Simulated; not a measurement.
# K2AgSb: settings compared

Input:

```yaml
crystal:
  lattice:
    - [5.16427, 4.081938, 0.0]
    - [5.16427, -4.081938, 0.0]
    - [0.0, 0.0, -6.20537]
  atoms:
    - { symbol: K, position: [0.6873, 0.9699, 0.753] }
    - { symbol: K, position: [0.3127, 0.0301, 0.253] }
    - { symbol: K, position: [0.9699, 0.6873, 0.247] }
    - { symbol: K, position: [0.0301, 0.3127, 0.747] }
    - { symbol: Ag, position: [0.4982, 0.4982, 0.0] }
    - { symbol: Ag, position: [0.5018, 0.5018, 0.5] }
    - { symbol: Sb, position: [0.2419, 0.7581, 0.75] }
    - { symbol: Sb, position: [0.7581, 0.2419, 0.25] }
  symmetry: { tolerance: 0.0003 }
kpoints:
  mp_grid: { grid: [3, 3, 3], shift: [0, 0, 0] }
magnetization:
  spin_polarized: false
scf:
  occupations: { method: fermi_dirac }
hamiltonian:
  pseudopotentials: { kind: paw }
  xc: r2scan
basis:
  ecutwfc: 500
output:
  forces: true
  stress: true
  eigenvalues: true
```

Run with:

```bash
dft run input.yaml --threads 1 --pin off --max-ram 2560MiB --backend cpu --events-out ev --progress --plain --runs-dir out
```

Origin of the cell: a known structure type with other elements, at an estimated volume, so it need not be a known compound.

The smearing width isn't typed, so it takes its default of 0.1 eV.

Output of this run (shortened):

```
SCF iter   1: F=—  HF=-34379.948277 eV  Δρ=4.98e-3  dr2=7.13e-2  dr2_τ=1.33e-2  defer=1
SCF iter   2: F=—  HF=-34379.981582 eV  Δρ=2.50e-3  dr2=1.21e-2  dr2_τ=1.15e-3  defer=15
SCF iter   3: F=—  HF=-34379.981114 eV  Δρ=9.13e-4  dr2=2.64e-3  dr2_τ=1.00e-4  defer=7
SCF iter   4: F=—  HF=-34379.980953 eV  Δρ=2.32e-4  dr2=1.71e-4  dr2_τ=6.37e-6  defer=7
SCF iter   5: F=—  HF=-34379.981018 eV  Δρ=6.56e-5  dr2=1.66e-5  dr2_τ=5.71e-7  defer=7
SCF iter   6: F=—  HF=-34379.981161 eV  Δρ=1.75e-5  dr2=1.01e-6  dr2_τ=7.27e-8  defer=7
SCF iter   7: F=-34379.981162 eV  HF=-34379.981162 eV  Δρ=4.02e-6  dr2=4.42e-8  dr2_τ=5.11e-9
SCF 1 converged in 7 iterations: F = -34379.981162 eV  dr2 = 4.42e-8
SCF converged after 7 iterations
Free energy (F): -34379.981162 eV
Harris-Foulkes:  -34379.981162 eV  (|F-HF|=1.61e-8)
Internal energy: -34379.980839 eV  (E = F + TS)
E sigma→0 (E₀):  -34379.981001 eV
Entropy (-TS):   -0.000323 eV (-0.040 meV/atom)
Fermi energy:    6.965360 eV
--- Per-component energies (eV) ---
  E_band       = -1705.064373
  E_kinetic    = 2489.401121
  E_local      = -14351.512195  (includes V_loc(G=0)·N_el)
  E_nonlocal   = 940.985908
  E_hartree    = 6286.868331
  E_xc         = -1148.056045
  E_vxc        = -1478.768212  (∫ρ·V_xc dr)
  E_paw        = -20203.904601  (= ΣΔE_a)
  E_vpaw       = -1976.109581  (= ΣTr[D̂ρ^β])
  E_aug_tail   = 0.000113  (compensation charges beyond the density's cutoff)
  E_vtau       = 97.206826  (kinetic-family band-sum trace: ∫τ·v_τ [+ j·A + Jᵃ·Aᵃ] dr)
  E_ewald      = -8392.972184
  E_core_change = -0.791288  (= ΣΔE_core)
  E_smearing   = -0.000323  (= −TS)
  Σ components = -34379.981162   (vs F -34379.981162, Δ=0.00e0)
--- Forces (eV/Å), atoms counted from 1 ---
  atom   1  K      0.005828    -0.048586     0.025306
[… 2 lines left out …]
  atom   4  K     -0.005828    -0.048586    -0.025306
  atom   5  Ag     0.017429     0.000000     0.000000
  atom   6  Ag    -0.017429     0.000000     0.000000
  atom   7  Sb     0.000000    -0.794945     0.000000
  atom   8  Sb     0.000000     0.794945     0.000000
  max |Σ_I F_I| component: 0.00e0 eV/Å
--- Stress (GPa, compression-positive) ---
        0.800316       0.000000       0.000000
        0.000000       2.788700       0.000000
        0.000000       0.000000       1.853383
  P = ⅓ Tr σ = 1.8141 GPa (18.141 kbar)
```

The same input was run again with these changes:

1. `hamiltonian.pseudopotentials` { kind: paw } → { kind: paw, source: jth }
2. `hamiltonian.pseudopotentials` { kind: paw } → { kind: nc, accuracy: standard }
3. `hamiltonian.hubbard` default → { sites: [{ species: Ag, l: d, u_eff: 8.0 }], double_counting: amf }
4. `scf.occupations.method` fermi_dirac → tetrahedron_uncorrected

| run | end | SCF iterations | P (GPa) | max force component (eV/Å) | moment (μB) | ΔE(σ→0) (meV/atom) |
| --- | --- | --- | --- | --- | --- | --- |
| base | converged | 7 | 1.81 | 0.795 | – | 0 |
| 1 | converged | 9 | 1.84 | 0.779 | – | – |
| 2 | converged | 10 | 1.23 | 0.892 | – | – |
| 3 | converged | 10 | 1.80 | 0.781 | – | – |
| 4 | converged | 7 | 1.81 | 0.795 | – | -0.02 |

Energies are compared only where functional, datasets, charge and starting cell are the same.

Caveats of the base run: no spin-orbit coupling, though heavy elements are present.

Run 1: the cutoff lies below the datasets' advice.
Run 2: the cutoff lies below the datasets' advice; the norm-conserving files were made for PBE, not for this functional.

Time of the base run: 24 s on 1 thread of Arm Neoverse V2 (shared host), peak memory 0.93 GiB, from the program's own first density.
